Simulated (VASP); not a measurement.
A run of VASP 6.6.1 is set up as follows.

INCAR

```
SYSTEM = H
ALGO     = Normal         ! electronic algorithm
EDIFF    = 1E-6           ! SCF threshold, eV
ENCUT    = 450            ! plane-wave cutoff, eV
ISIF     = 2              ! what is computed and relaxed
ISMEAR   = 0              ! smearing method
LASPH    = .True.         ! aspherical terms in the spheres
LCHARG   = .False.        ! write CHGCAR
LMIXTAU  = .True.       
LREAL    = .False.        ! projectors in reciprocal space
LWAVE    = .False.        ! write WAVECAR
METAGGA  = R2SCAN         ! meta-GGA
NBANDS   = 8              ! bands
NELM     = 80             ! most SCF steps
PREC     = Accurate       ! precision mode
SIGMA    = 0.02           ! smearing width, eV
```

File KPOINTS:

```
k-points
0
Gamma
  1 1 1
  0 0 0
```

The input POSCAR:

```
H
1.0
   10.0000000000      0.0000000000      0.0000000000
    0.0000000000     10.0000000000      0.0000000000
    0.0000000000      0.0000000000     10.0000000000
H
2
Direct
    0.5000000000      0.5000000000      0.4440000000
    0.5000000000      0.5000000000      0.5560000000
```

Potentials or basis: VASP PAW PBE potentials, release 64 (H).

Command:

```sh
$ cat potpaw_PBE.64/H/POTCAR > POTCAR
$ mpirun -np 1 vasp_std > vasp.out
```

(1) Estimate the gap between the frontier levels.

(2) Predict the largest force.

Answers

(1) 8.28 eV.

(2) 4.898 eV/Å.

Caveat: the PAW data sets were made with another functional, which shifts forces and pressure a little.

Timing: the r2SCAN single point behind this (2 atoms in its input) took 5.7 min (wall time) on one MPI rank of AMD EPYC 7R13 (Zen 3). The host was shared, so the time is rough.
